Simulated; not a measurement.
A single-point run of the program (plane waves, PAW) on an 8-atom cell of Sn₃GeO₄ built on the litharge structure (relaxed group Pmm2), with the lines that name the functional removed. The geometry is the r2SCAN+rVV10 minimum.

```cif
data_structure
_symmetry_space_group_name_H-M 'P 1'
_symmetry_Int_Tables_number 1
_cell_length_a 3.8557
_cell_length_b 7.2178
_cell_length_c 4.6893
_cell_angle_alpha 90.000
_cell_angle_beta 90.000
_cell_angle_gamma 90.000
_cell_volume 130.50
loop_
_atom_site_label
_atom_site_type_symbol
_atom_site_fract_x
_atom_site_fract_y
_atom_site_fract_z
_atom_site_occupancy
Sn1 Sn 0.50000 0.75599 0.75555 1
Ge1 Ge 0.00000 0.00000 0.21646 1
O1 O 0.50000 0.00000 0.02801 1
O2 O 0.00000 0.76242 0.99392 1
Sn2 Sn 0.50000 0.24401 0.75555 1
Sn3 Sn 0.00000 0.50000 0.24821 1
O3 O 0.50000 0.50000 0.00837 1
O4 O 0.00000 0.23758 0.99392 1
```

```
Pseudopotential: Sn, paw, valence charge 14, recommended cutoff 500 eV
Pseudopotential: Ge, paw, valence charge 14, recommended cutoff 500 eV
Pseudopotential: O, paw, valence charge 6, recommended cutoff 500 eV
Crystal: 8 atoms, lattice volume = 130.503 Å³
Basis set: ecut = 500 eV, 3313 PW (Γ)
Bands: 46, of which v1, the nominal top of the filled ones, is band 40 counted from 1 (39 counted from 0)
Symmetry: 4 space group operations
Space group: Pmm2 (ITA 25)
k-points: 48 of 144 (time reversal used)
preconditioner: auto → Resta (q_TF=auto, 2.515 Å⁻¹)  ε∞=3.3  [insulator: Δε(μ)=0.263 eV  σ=0.020 eV  ℏωp=29.1 eV]
SCF 1 converged in 9 iterations: F = -24693.010482 eV  dr2 = 3.12e-8
SCF converged after 9 iterations
Free energy (F): -24693.010482 eV
Internal energy: -24693.010476 eV  (E = F + TS)
E sigma→0 (E₀):  -24693.010479 eV
Entropy (-TS):   -0.000005 eV (-0.001 meV/atom)
Fermi energy:    10.157292 eV
--- Per-component energies (eV) ---
  E_band       = -457.464533
  E_kinetic    = 1377.448692
  E_local      = -6685.302455
  E_nonlocal   = 510.528566
  E_hartree    = 3327.082317
  E_xc         = -1487.651167
  E_vxc        = -803.747680
  E_paw        = -15150.214291
  E_vpaw       = -1560.562432
  E_vtau       = 49.996598
  E_ewald      = -6585.898643
  E_core_change = 0.992430
  E_smearing   = -0.000005
--- Forces (eV/Å), atoms counted from 1 ---
  atom   1  Sn      0.00000      0.00158      0.01949
  atom   2  Ge      0.00000      0.00000    -0.02372
  atom   3  O       0.00000      0.00000    -0.00601
  atom   4  O       0.00000      0.00501      0.00277
  atom   5  Sn      0.00000    -0.00158      0.01949
  atom   6  Sn      0.00000      0.00000    -0.01401
  atom   7  O       0.00000      0.00000    -0.00084
  atom   8  O       0.00000    -0.00501      0.00277
--- Stress (GPa, compression-positive) ---
        1.193772       0.000000       0.000000
        0.000000       1.168875       0.000000
        0.000000       0.000000       1.196808
  P = ⅓ Tr σ = 1.1865 GPa (11.865 kbar)
--- Band table (eV; the first three rows and the last of 48) ---
  k-point 0: bands = […, 6.0912, 6.4032, 6.5614, 7.1183, 7.2555, 9.9379, 12.7398, 13.1150, 13.8026, 14.6314, …]
  k-point 1: bands = […, 6.0755, 6.3993, 6.5534, 7.4108, 7.5108, 9.7392, 12.3383, 13.0468, 13.6875, 13.8738, …]
  k-point 2: bands = […, 6.0935, 6.3954, 6.5357, 7.8774, 7.9494, 8.9099, 11.9907, 12.9246, 13.0791, 13.4677, …]
  k-point 47: bands = […, 6.3966, 6.7123, 7.4820, 7.7990, 7.8125, 7.8429, 12.9338, 13.2412, 13.4517, 13.8865, …]
```

Levels at the listed points, from bands.tsv (eV from the Fermi energy, bands near the gap, counted from 0):
```tsv
# k_distance	band_35	band_36	band_37	band_38	band_39	band_40	band_41	band_42	band_43
# fermi_ev = 10.157292
# [0, 0, 0] at k_distance = 0.000000
# [0.5, 0, 0] at k_distance = 0.814790
# [0.5, 0.5, 0] at k_distance = 1.250045
# [0, 0.5, 0] at k_distance = 2.064836
# [0, 0, 0.5] at k_distance = 2.863758
# [0.5, 0, 0.5] at k_distance = 3.678548
# [0.5, 0.5, 0.5] at k_distance = 4.113803
# [0, 0.5, 0.5] at k_distance = 4.928593
# [0, 0.307292, 0] at k_distance = 5.619225
# levels_relative_to = fermi_ev
0.000	-3.754	-3.596	-3.039	-2.902	-0.219	2.583	2.958	3.645	4.474
0.815	-3.198	-2.991	-2.888	-2.333	-2.028	0.136	0.212	3.478	4.102
1.250	-3.773	-2.937	-2.765	-2.744	-2.699	1.764	2.242	2.333	2.533
2.065	-4.333	-4.163	-4.121	-0.550	-0.408	2.649	3.243	3.849	4.024
2.864	-3.631	-3.083	-2.610	-2.014	-1.924	1.849	2.631	2.670	3.202
3.679	-3.092	-2.954	-2.768	-2.047	-2.024	2.470	2.557	2.685	3.217
4.114	-3.445	-2.675	-2.358	-2.345	-2.314	2.777	3.084	3.294	3.729
4.929	-4.139	-2.529	-2.227	-2.035	-1.610	1.636	1.848	3.313	3.326
5.619	-4.135	-4.005	-3.840	-1.344	-0.153	2.747	3.228	3.763	4.039
```
In order the rows are Γ, X, S, Y, Z, U, R, T, Y–Γ (0.39).

Question: Which functional gave these numbers?
A. r2SCANh
B. r2SCAN
C. LDA
D. PBE

Answer: B. r2SCAN. The term E_vtau belongs to a meta-GGA, which reads the kinetic-energy density. There is no exchange loop, so no exact exchange. r2SCAN gives an indirect gap of 0.29 eV, from Y–Γ (0.50 of the way from Y) to X; the least direct gap is 2.16 eV at X. The log narrows the family; the member has to be judged from the numbers.

Command: `dft run input.yaml --threads 2 --pin off --max-ram 29491MiB --backend cpu --events-out ev --progress --plain --runs-dir out`. It took 30 s on 2 threads of AMD EPYC 7R13 Processor (Zen 3) (shared host), load about 0.9 per core; peak host memory 0.86 GiB.

Values at 0 K without nuclear motion; spin polarisation is off, and the phase may be a hypothetical one.

Spin-orbit coupling is left out, which matters wherever the heavy atoms make up the band edges.
